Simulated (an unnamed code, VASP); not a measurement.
# MgB2: VASP beside the unnamed code

```
Mg B
1.0
     3.95893    0.00000    0.00000
    -1.97947    3.42854    0.00000
     0.00000    0.00000    4.59498
Mg B
2 4
Direct
  0.33333 0.66667 0.25000
  0.66667 0.33333 0.75000
  0.00000 0.00000 0.00000
  0.00000 0.00000 0.50000
  0.33333 0.66667 0.75000
  0.66667 0.33333 0.25000
```

Change from the starting cell: species swapped into the Dy2Tl type (P6_3/mmc, No. 194).

Alike in both runs: functional PBE; k mesh 12 × 12 × 8; occupations gaussian, width 0.1 eV; no spin polarisation.

The unnamed code relaxed the structure, and its values are those at the end. VASP's run is a single point on that final structure, the one shown.

|  | VASP | unnamed code |
| --- | --- | --- |
| version | VASP 6.6.1 | unnamed code |
| potentials or method | VASP PAW PBE potentials, release 64 (Mg, B) | scalar-relativistic, plane waves, PAW |
| plane-wave cutoff (eV) | 520 | 420 |
| valence electrons in the cell | 16 | 32 |

```csv
,VASP,unnamed code,unnamed code less VASP
gap on the k mesh at the Fermi level (eV),none,none,-
pressure (GPa),-0.1,0.0,+0.12
```

A gap of «none» marks a metal or a gap that the smearing closes. The two sets of potentials don't hold the same shells in valence.

Time and hardware:

- unnamed code: 28 s of wall time on 1 thread of an Intel Xeon Platinum 8559C (Emerald Rapids), started by `dft run input.yaml --threads 1 --pin off --max-ram 2048MiB --backend cpu --events-out ev --progress --plain --runs-dir out`.

Each time is that of a single run on a shared host, so it is rough. The unnamed code's time covers its whole relaxation, of 7 steps. The unnamed code was a development build. These times show the scale of the cost.
